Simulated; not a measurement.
# Al2O3 (Corundum): the gap under strain at three levels, part 2 of 4

Wanted: gap changes of Al2O3 (Corundum) under several strains (per length; ions relaxed at each).

A semilocal functional, HSE06 and G0W0, plane waves, PAW. Known limits of the many-body steps: not at the basis limit.

So far. Step 3 (Unstrained: PBE): The gap is direct, at Γ. The pressure of 7 GPa says that this functional would expand the cell; it is kept. Step 4 (Unstrained: G0W0): The gap on the mesh goes from 6.23 eV to 8.88 eV, a correction of +2.66 eV. Between the two edge states, bare exchange in place of the xc potential would open the gap by 10.78 eV, and correlation takes back 8.12 eV.

## 5. Unstrained: HSE06

HSE06 mixes in a quarter of exact exchange at short range. Exchange couples all pairs of k points, which makes a full band path dear, so levels are read on the mesh and at chosen points.

This step: DFT, HSE06, plane waves, PAW; PAW set soft_1.

The input, input.yaml:

```yaml
crystal:
  lattice:
    - [2.38025, 1.3742379782, 4.3318666667]
    - [-2.38025, 1.3742379782, 4.3318666667]
    - [0.0, -2.7484759565, 4.3318666667]
  atoms:
    - { symbol: Al, position: [0.3520565183, 0.3520565183, 0.3520565183] }
    - { symbol: Al, position: [0.1479434817, 0.1479434817, 0.1479434817] }
    - { symbol: Al, position: [0.6479434817, 0.6479434817, 0.6479434817] }
    - { symbol: Al, position: [0.8520565183, 0.8520565183, 0.8520565183] }
    - { symbol: O, position: [0.5564355158, 0.9435644842, 0.25] }
    - { symbol: O, position: [0.25, 0.5564355158, 0.9435644842] }
    - { symbol: O, position: [0.9435644842, 0.25, 0.5564355158] }
    - { symbol: O, position: [0.4435644842, 0.0564355158, 0.75] }
    - { symbol: O, position: [0.75, 0.4435644842, 0.0564355158] }
    - { symbol: O, position: [0.0564355158, 0.75, 0.4435644842] }
kpoints:
  mp_grid: { grid: [4, 4, 4] }
  band_path:
    path:
      - [0.0, 0.0, 0.0]
      - [0.5, 0.5, 0.5]
      - [0.76623952, 0.23376048, 0.5]
      - [0.5, -0.23376048, 0.23376048]
      - [0.5, 0.0, 0.0]
      - [0.36688024, -0.36688024, 0.0]
      - [0.63311976, 0.0, 0.36688024]
      - [0.5, 0.0, 0.5]
    npoints: 1
hamiltonian:
  xc: hse06
  pseudopotentials: { kind: paw, paw: { folder: soft_1 } }
scf:
  occupations: { method: fixed }
  n_extra_bands: 7
output:
  eigenvalues: true
```

Command:

```sh
> dft run input.yaml --threads 3 --pin off --max-ram 92160MiB --backend cuda --events-out ev --progress --plain --runs-dir out --devices 1 --max-vram 13GiB
```

Numbers of over 12 decimals in the logs are rounded to 6 here.

The program printed:

```text
[...]
GPUs: using 1 of 1 available (devices: 1).
[...]
davidson cushion auto → on  (no smearing: the cushion is to keep the highest requested band from converging to the state above it; pin scf.eigensolver.cushion to override)
[...]
GPU FFT provider: cuFFT
GPU libraries: cuBLAS 13.8.2, cuFFT 12.4.0, cuSOLVER 12.3.4
Crystal: 10 atoms, lattice volume = 85.018 Å³
Basis set: ecut = 420 eV, 1653 PW (Γ)
Bands: 31, of which v1, the nominal top of the filled ones, is band 24 counted from 1 (23 counted from 0)
Symmetry: 12 space group operations
[...]
k-points: 13 of 64
[...]
GPU buffer pool allocated for 46656 grid points (all kernels)
[...]
SCF iter   1: F=—  HF=-5573.272077 eV  |F-HF|=—  |Δ(HF+E_count)|=         —  Δρ=1.32e-1  dr2=1.38e1  ethr=1.00e-1  ⟨swp⟩=4.8  Hψ=1450  notcnv=0
[...]
hybrid outer 2: dexx = +1.455e-6 eV, tail = 1.85e-7 eV, Δε = 1.24e-3 eV (about 8.94e-5 eV left of the loop's levels)
[...]
hybrid SCF converged: 2 outer / 7 inner (+4 warm-up), last move |dexx| = 1.45e-6 eV, tail = 1.85e-7 eV
Stability not checked: this state was not tested for a lower state beside it, because the functional holds exact exchange (a hybrid, or Hartree-Fock), whose exchange loop this test does not read (fock_operator; see scf.lower_state_search)
Free energy (F): -5571.042801 eV
Frozen-core exchange: fock
[...]
Internal energy: -5571.042801 eV  (E = F + TS)
E sigma→0 (E₀):  -5571.042801 eV
Fermi energy:    6.426520 eV
[...]
--- Band table (eV; the first three rows and the last of 13) ---
  k-point 0: bands = [... 20 lower, 5.8355, 6.3733, 6.3733, 6.4265, 14.5168, 17.4942, 19.2990, 20.0114, ... 3 higher]
  k-point 1: bands = [... 20 lower, 5.5599, 5.9117, 6.2435, 6.2910, 15.8149, 18.5198, 18.5552, 19.2182, ... 3 higher]
  k-point 2: bands = [... 20 lower, 5.4059, 5.4059, 6.0982, 6.0982, 17.8843, 17.8843, 18.0968, 18.0968, ... 3 higher]
  k-point 12: bands = [... 20 lower, 5.9993, 5.9993, 5.9993, 5.9993, 17.0645, 17.0645, 19.5316, 19.5316, ... 3 higher]
```

It took 30 s on 1 × NVIDIA H100 80GB HBM3 (shared by 6 runs) with 3 threads of AMD EPYC 7R13 (Zen 3), shared host; peak memory 1.3 GiB.

Numbers from this step:

- gap: 8.090 eV
- valence top at: Γ
- conduction bottom at: Γ
- least direct gap: 8.090 eV
- exact-exchange fraction: 0.25

The gap stands +1.86 eV against PBE.

## 6. Hydrostatic +1.5 %: relaxing the ions

This step: DFT, PBE, plane waves, PAW; PAW set soft_1.

The cell differs from the one that the last finished run ended in (a 5.130 → 5.207 Å, b 5.130 → 5.207 Å, c 5.130 → 5.207 Å).

The input, input.yaml:

```yaml
crystal:
  lattice:
    - [2.41595375, 1.3948515479, 4.3968446667]
    - [-2.41595375, 1.3948515479, 4.3968446667]
    - [0.0, -2.7897030958, 4.3968446667]
  atoms:
    - { symbol: Al, position: [0.3520565183, 0.3520565183, 0.3520565183] }
    - { symbol: Al, position: [0.1479434817, 0.1479434817, 0.1479434817] }
    - { symbol: Al, position: [0.6479434817, 0.6479434817, 0.6479434817] }
    - { symbol: Al, position: [0.8520565183, 0.8520565183, 0.8520565183] }
    - { symbol: O, position: [0.5564355158, 0.9435644842, 0.25] }
    - { symbol: O, position: [0.25, 0.5564355158, 0.9435644842] }
    - { symbol: O, position: [0.9435644842, 0.25, 0.5564355158] }
    - { symbol: O, position: [0.4435644842, 0.0564355158, 0.75] }
    - { symbol: O, position: [0.75, 0.4435644842, 0.0564355158] }
    - { symbol: O, position: [0.0564355158, 0.75, 0.4435644842] }
kpoints:
  mp_grid: { grid: [6, 6, 6] }
hamiltonian:
  xc: pbe
  pseudopotentials: { kind: paw, paw: { folder: soft_1 } }
scf:
  occupations: { method: fermi_dirac, width: 0.02 }
relax:
  f_tol: 0.01
output:
  write_density: true
  write_potential: true
  elf: true
  volumetric_format: npy
```

The program printed:

```text
GPUs: using 1 of 1 available (devices: 1).
[...]
GPU FFT provider: cuFFT
GPU libraries: cuBLAS 13.8.2, cuFFT 12.4.0, cuSOLVER 12.3.4
Crystal: 10 atoms, lattice volume = 88.901 Å³
Basis set: ecut = 420 eV, 1707 PW (Γ), exchange–correlation on 72×72×72 points (8 copies of the dense FFT grid, shifted against one another)
Bands: 34, of which v1, the nominal top of the filled ones, is band 24 counted from 1 (23 counted from 0)
[...]
- { symbol: Al, position: [0.147832, 0.147832, 0.147832] }
    - { symbol: Al, position: [0.647832, 0.647832, 0.647832] }
    - { symbol: Al, position: [0.852168, 0.852168, 0.852168] }
    - { symbol: O, position: [0.556071, 0.943929, 0.250000] }
    - { symbol: O, position: [0.250000, 0.556071, 0.943929] }
    - { symbol: O, position: [0.943929, 0.250000, 0.556071] }
    - { symbol: O, position: [0.443929, 0.056071, 0.75] }
    - { symbol: O, position: [0.750000, 0.443929, 0.056071] }
    - { symbol: O, position: [0.056071, 0.75, 0.443929] }
[key lines of the parts left out:]
SCF converged after 2 iterations
Free energy (F): -5569.642914 eV
Fermi energy:    9.989649 eV
```

The job ended after 9.8 s (1 × NVIDIA H100 80GB HBM3 (shared by 6 runs) with 3 threads; peak memory 0.94 GiB).

No atom moved by 0.005 Å in the relaxation.

## 7. Hydrostatic +1.5 %: PBE

The input, input.yaml:

```yaml
crystal:
  lattice:
    - [2.41595375, 1.3948515479, 4.3968446667]
    - [-2.41595375, 1.3948515479, 4.3968446667]
    - [0.0, -2.7897030958, 4.3968446667]
  atoms:
    - { symbol: Al, position: [0.3521677644, 0.3521677644, 0.3521677644] }
    - { symbol: Al, position: [0.1478322356, 0.1478322356, 0.1478322356] }
    - { symbol: Al, position: [0.6478322356, 0.6478322356, 0.6478322356] }
    - { symbol: Al, position: [0.8521677644, 0.8521677644, 0.8521677644] }
    - { symbol: O, position: [0.556070774, 0.943929226, 0.25] }
    - { symbol: O, position: [0.25, 0.556070774, 0.943929226] }
    - { symbol: O, position: [0.943929226, 0.25, 0.556070774] }
    - { symbol: O, position: [0.443929226, 0.056070774, 0.75] }
    - { symbol: O, position: [0.75, 0.443929226, 0.056070774] }
    - { symbol: O, position: [0.056070774, 0.75, 0.443929226] }
kpoints:
  mp_grid: { grid: [6, 6, 6] }
  band_path:
    path:
      - [0.0, 0.0, 0.0]
      - [0.5, 0.5, 0.5]
      - [0.76623952, 0.23376048, 0.5]
      - [0.5, -0.23376048, 0.23376048]
      - [0.5, 0.0, 0.0]
      - [0.36688024, -0.36688024, 0.0]
      - [0.63311976, 0.0, 0.36688024]
      - [0.5, 0.0, 0.5]
    npoints: 1
hamiltonian:
  xc: pbe
  pseudopotentials: { kind: paw, paw: { folder: soft_1 } }
scf:
  occupations: { method: fermi_dirac, width: 0.02 }
  n_extra_bands: 7
output:
  eigenvalues: true
  forces: true
  stress: true
```

The program printed:

```text
[...]
GPUs: using 1 of 1 available (devices: 1).
[...]
GPU FFT provider: cuFFT
GPU libraries: cuBLAS 13.8.2, cuFFT 12.4.0, cuSOLVER 12.3.4
Crystal: 10 atoms, lattice volume = 88.901 Å³
Basis set: ecut = 420 eV, 1707 PW (Γ), exchange–correlation on 72×72×72 points (8 copies of the dense FFT grid, shifted against one another)
[...]
k-point 0: bands = [... 20 lower, 6.6936, 7.1104, 7.1104, 7.1347, 12.8106, 15.9569, 17.3462, 18.2982, ... 3 higher]
  k-point 1: bands = [... 20 lower, 6.5118, 6.8195, 7.0757, 7.0959, 13.4487, 16.4430, 16.9682, 17.9664, ... 3 higher]
  k-point 2: bands = [... 20 lower, 6.3544, 6.6349, 6.9410, 6.9758, 14.7663, 16.5145, 16.9016, 17.1781, ... 3 higher]
  k-point 31: bands = [... 20 lower, 6.7975, 6.7975, 6.7975, 6.7975, 15.3402, 15.3402, 17.8852, 17.8852, ... 3 higher]
[key lines of the parts left out:]
SCF converged after 8 iterations
Free energy (F): -5569.642914 eV
Fermi energy:    9.989661 eV
P = ⅓ Tr σ = -3.3851 GPa (-33.851 kbar)
```

Elapsed: 11 s, on 1 × NVIDIA H100 80GB HBM3 (shared by 6 runs) with 3 threads; peak memory 0.91 GiB.

Numbers from this step:

- pressure: -3.385 GPa
- gap: 5.676 eV
- valence top at: Γ
- conduction bottom at: Γ
- least direct gap: 5.676 eV

The gap is direct, at Γ.

## 8. Hydrostatic +1.5 %: G0W0

This step: G0W0 on PBE, plane waves, PAW; PAW set soft_1.

input.yaml, the sections that differ from step 7:

```yaml
kpoints:
  mp_grid: { grid: [4, 4, 4] }
scf:
  occupations: { method: fixed }
gw:
  n_empty_bands: 319
  ecut_chi: 140
  qp_bands: [v3, c3]
  qp_kpoints: band_edges
  screening: { model: contour_deformation }
# crystal, hamiltonian: as in step 7
# output: removed
```

The program printed:

```text
GPUs: using 1 of 1 available (devices: 1).
[...]
GPU FFT provider: cuFFT
GPU libraries: cuBLAS 13.8.2, cuFFT 12.4.0, cuSOLVER 12.3.4
Crystal: 10 atoms, lattice volume = 88.901 Å³
Basis set: ecut = 420 eV, 1707 PW (Γ)
Bands: 34, of which v1, the nominal top of the filled ones, is band 24 counted from 1 (23 counted from 0)
Symmetry: 12 space group operations
[...]
k-points: 13 of 64
[...]
1    23      7.0119   -26.6431     4.3288   -20.9982  0.8008     5.6829     5.6958  root
[...]
12    24      6.7975   -26.5783     4.3635   -20.8674  0.8004     5.4365     5.4502  root
    12    25     15.3402   -10.6988    -4.1584   -16.2953  0.8397    16.7901    16.7784  root
    12    26     15.3402   -10.6988    -4.1584   -16.2953  0.8397    16.7901    16.7784  root
    12    27     17.8852    -7.1022    -4.5407   -12.9679  0.8520    19.2210    19.2102  root
[key lines of the parts left out:]
SCF converged after 7 iterations
Free energy (F): -5569.642926 eV
Fermi energy:    7.134739 eV
```

It took 29 s on 1 × NVIDIA H100 80GB HBM3 (shared by 6 runs) with 3 threads; peak memory 1.4 GiB; 39 s of CPU time.

Numbers from this step:

* bands summed: 343
* RPA ε∞ on this mesh (eigenvalues): 3.113, 3.143, 3.143
* plane waves in the screening matrix: 333
* G0W0 gap on the mesh: 8.224 eV
* k of the valence top: 0, 0, 0
* k of the conduction bottom: 0, 0, 0
* starting gap on the mesh: 5.676 eV
* least direct G0W0 gap on the computed points: 8.224 eV

The gap on the mesh goes from 5.68 eV to 8.22 eV, a correction of +2.55 eV. Between the two edge states, bare exchange in place of the xc potential would open the gap by 10.58 eV, and correlation takes back 8.03 eV.

## 9. Hydrostatic +1.5 %: HSE06

This step: DFT, HSE06, plane waves, PAW; PAW set soft_1.

Edit input.yaml of step 8 so:

```diff
@@ -18,4 +18,15 @@
   mp_grid: { grid: [4, 4, 4] }
+  band_path:
+    path:
+      - [0.0, 0.0, 0.0]
+      - [0.5, 0.5, 0.5]
+      - [0.76623952, 0.23376048, 0.5]
+      - [0.5, -0.23376048, 0.23376048]
+      - [0.5, 0.0, 0.0]
+      - [0.36688024, -0.36688024, 0.0]
+      - [0.63311976, 0.0, 0.36688024]
+      - [0.5, 0.0, 0.5]
+    npoints: 1
 hamiltonian:
-  xc: pbe
+  xc: hse06
   pseudopotentials: { kind: paw, paw: { folder: soft_1 } }
@@ -23,7 +34,4 @@
   occupations: { method: fixed }
-gw:
-  n_empty_bands: 319
-  ecut_chi: 140
-  qp_bands: [v3, c3]
-  qp_kpoints: band_edges
-  screening: { model: contour_deformation }
+  n_extra_bands: 7
+output:
+  eigenvalues: true
```

The program printed:

```text
[...]
GPUs: using 1 of 1 available (devices: 1).
[...]
GPU FFT provider: cuFFT
GPU libraries: cuBLAS 13.8.2, cuFFT 12.4.0, cuSOLVER 12.3.4
Crystal: 10 atoms, lattice volume = 88.901 Å³
Basis set: ecut = 420 eV, 1707 PW (Γ)
Bands: 31, of which v1, the nominal top of the filled ones, is band 24 counted from 1 (23 counted from 0)
Symmetry: 12 space group operations
[...]
k-points: 13 of 64
[...]
Fermi energy:    5.874031 eV
[...]
--- Band table (eV; the first three rows and the last of 13) ---
  k-point 0: bands = [... 20 lower, 5.3342, 5.8350, 5.8350, 5.8740, 13.3714, 16.5707, 18.1428, 19.0386, ... 3 higher]
  k-point 1: bands = [... 20 lower, 5.0688, 5.3978, 5.7165, 5.7560, 14.6793, 17.4557, 17.5830, 18.2773, ... 3 higher]
  k-point 2: bands = [... 20 lower, 4.9246, 4.9246, 5.5799, 5.5799, 16.8322, 16.8322, 17.0438, 17.0438, ... 3 higher]
  k-point 12: bands = [... 20 lower, 5.4860, 5.4860, 5.4860, 5.4860, 15.9997, 15.9997, 18.5724, 18.5724, ... 3 higher]
[key lines of the parts left out:]
Free energy (F): -5570.880993 eV
```

It took 28 s on 1 × NVIDIA H100 80GB HBM3 (shared by 6 runs) with 3 threads; peak memory 1.3 GiB.

Numbers from this step:

```yaml
gap: 7.497 eV
valence_top_at: Γ
conduction_bottom_at: Γ
least_direct_gap: 7.497 eV
```

The gap stands +1.82 eV against PBE.

## 10. Hydrostatic +1.0 %: relaxing the ions

This step: DFT, PBE, plane waves, PAW; PAW set soft_1.

The cell differs from the one that the last finished run ended in (a 5.207 → 5.182 Å, b 5.207 → 5.182 Å, c 5.207 → 5.182 Å).

The input, input.yaml:

```yaml
crystal:
  lattice:
    - [2.4040525, 1.387980358, 4.3751853334]
    - [-2.4040525, 1.387980358, 4.3751853334]
    - [0.0, -2.7759607161, 4.3751853334]
  atoms:
    - { symbol: Al, position: [0.3520565183, 0.3520565183, 0.3520565183] }
    - { symbol: Al, position: [0.1479434817, 0.1479434817, 0.1479434817] }
    - { symbol: Al, position: [0.6479434817, 0.6479434817, 0.6479434817] }
    - { symbol: Al, position: [0.8520565183, 0.8520565183, 0.8520565183] }
    - { symbol: O, position: [0.5564355158, 0.9435644842, 0.25] }
    - { symbol: O, position: [0.25, 0.5564355158, 0.9435644842] }
    - { symbol: O, position: [0.9435644842, 0.25, 0.5564355158] }
    - { symbol: O, position: [0.4435644842, 0.0564355158, 0.75] }
    - { symbol: O, position: [0.75, 0.4435644842, 0.0564355158] }
    - { symbol: O, position: [0.0564355158, 0.75, 0.4435644842] }
kpoints:
  mp_grid: { grid: [6, 6, 6] }
hamiltonian:
  xc: pbe
  pseudopotentials: { kind: paw, paw: { folder: soft_1 } }
scf:
  occupations: { method: fermi_dirac, width: 0.02 }
relax:
  f_tol: 0.01
```

The program printed:

```text
GPUs: using 1 of 1 available (devices: 1).
[...]
GPU FFT provider: cuFFT
GPU libraries: cuBLAS 13.8.2, cuFFT 12.4.0, cuSOLVER 12.3.4
Crystal: 10 atoms, lattice volume = 87.594 Å³
Basis set: ecut = 420 eV, 1707 PW (Γ), exchange–correlation on 72×72×72 points (8 copies of the dense FFT grid, shifted against one another)
Bands: 34, of which v1, the nominal top of the filled ones, is band 24 counted from 1 (23 counted from 0)
[...]
- { symbol: Al, position: [0.147877, 0.147877, 0.147877] }
    - { symbol: Al, position: [0.647877, 0.647877, 0.647877] }
    - { symbol: Al, position: [0.852123, 0.852123, 0.852123] }
    - { symbol: O, position: [0.556211, 0.943789, 0.25] }
    - { symbol: O, position: [0.250000, 0.556211, 0.943789] }
    - { symbol: O, position: [0.943789, 0.250000, 0.556211] }
    - { symbol: O, position: [0.443789, 0.056211, 0.75] }
    - { symbol: O, position: [0.75, 0.443789, 0.056211] }
    - { symbol: O, position: [0.056211, 0.75, 0.443789] }
[key lines of the parts left out:]
SCF converged after 4 iterations
Free energy (F): -5569.657115 eV
Fermi energy:    10.263966 eV
```

Wall time 5.5 s (1 × NVIDIA H100 80GB HBM3 (shared by 6 runs) with 3 threads); peak memory 0.92 GiB; 4.4 s of CPU time.

No atom moved by 0.005 Å in the relaxation.

## 11. Hydrostatic +1.0 %: PBE

The input, input.yaml:

```yaml
crystal:
  lattice:
    - [2.4040525, 1.387980358, 4.3751853334]
    - [-2.4040525, 1.387980358, 4.3751853334]
    - [0.0, -2.7759607161, 4.3751853334]
  atoms:
    - { symbol: Al, position: [0.3521230188, 0.3521230188, 0.3521230188] }
    - { symbol: Al, position: [0.1478769812, 0.1478769812, 0.1478769812] }
    - { symbol: Al, position: [0.6478769812, 0.6478769812, 0.6478769812] }
    - { symbol: Al, position: [0.8521230188, 0.8521230188, 0.8521230188] }
    - { symbol: O, position: [0.5562108496, 0.9437891504, 0.25] }
    - { symbol: O, position: [0.25, 0.5562108496, 0.9437891504] }
    - { symbol: O, position: [0.9437891504, 0.25, 0.5562108496] }
    - { symbol: O, position: [0.4437891504, 0.0562108496, 0.75] }
    - { symbol: O, position: [0.75, 0.4437891504, 0.0562108496] }
    - { symbol: O, position: [0.0562108496, 0.75, 0.4437891504] }
kpoints:
  mp_grid: { grid: [6, 6, 6] }
  band_path:
    path:
      - [0.0, 0.0, 0.0]
      - [0.5, 0.5, 0.5]
      - [0.76623952, 0.23376048, 0.5]
      - [0.5, -0.23376048, 0.23376048]
      - [0.5, 0.0, 0.0]
      - [0.36688024, -0.36688024, 0.0]
      - [0.63311976, 0.0, 0.36688024]
      - [0.5, 0.0, 0.5]
    npoints: 1
hamiltonian:
  xc: pbe
  pseudopotentials: { kind: paw, paw: { folder: soft_1 } }
scf:
  occupations: { method: fermi_dirac, width: 0.02 }
  n_extra_bands: 7
output:
  eigenvalues: true
  forces: true
  stress: true
```

The program printed:

```text
[...]
GPUs: using 1 of 1 available (devices: 1).
[...]
GPU FFT provider: cuFFT
GPU libraries: cuBLAS 13.8.2, cuFFT 12.4.0, cuSOLVER 12.3.4
Crystal: 10 atoms, lattice volume = 87.594 Å³
Basis set: ecut = 420 eV, 1707 PW (Γ), exchange–correlation on 72×72×72 points (8 copies of the dense FFT grid, shifted against one another)
[...]
k-point 0: bands = [... 20 lower, 6.8631, 7.2918, 7.2918, 7.3212, 13.1774, 16.2575, 17.7181, 18.6129, ... 3 higher]
  k-point 1: bands = [... 20 lower, 6.6791, 6.9967, 7.2555, 7.2788, 13.8126, 16.7505, 17.3226, 18.2894, ... 3 higher]
  k-point 2: bands = [... 20 lower, 6.5209, 6.8063, 7.1166, 7.1540, 15.1292, 16.8513, 17.2281, 17.5258, ... 3 higher]
  k-point 31: bands = [... 20 lower, 6.9710, 6.9710, 6.9710, 6.9710, 15.6857, 15.6857, 18.1983, 18.1983, ... 3 higher]
[key lines of the parts left out:]
SCF converged after 8 iterations
Free energy (F): -5569.657115 eV
Fermi energy:    10.263943 eV
P = ⅓ Tr σ = -0.0749 GPa (-0.749 kbar)
```

Wall time 6.7 s (1 × NVIDIA H100 80GB HBM3 (shared by 6 runs) with 3 threads); peak memory 0.93 GiB.

This step gave:

* pressure: -0.07486 GPa
* gap: 5.856 eV
* valence top at: Γ
* conduction bottom at: Γ
* least direct gap: 5.856 eV

The gap is direct, at Γ.

(Part 2 of 4 ends here.)

[Paths, hosts, dates, memory and timing lines, banners, echoed tables and standing remarks are left out of the program output.]

[Logs are printed without paths, hosts, clocks, repeated set-up lines and the standing remarks that a program may print on its own settings, such as how far it seeks lower states.]

[Runs of the session that timed out or met a known fault of the program may be left out.]

[Cells called generated may have been cut or substituted from an entry of the Crystallography Open Database or the Materials Project.]

[Hosts, paths, dates, database ids (printed as entryN), source tags and the programs' standing remarks are cut or masked in the printed files.]
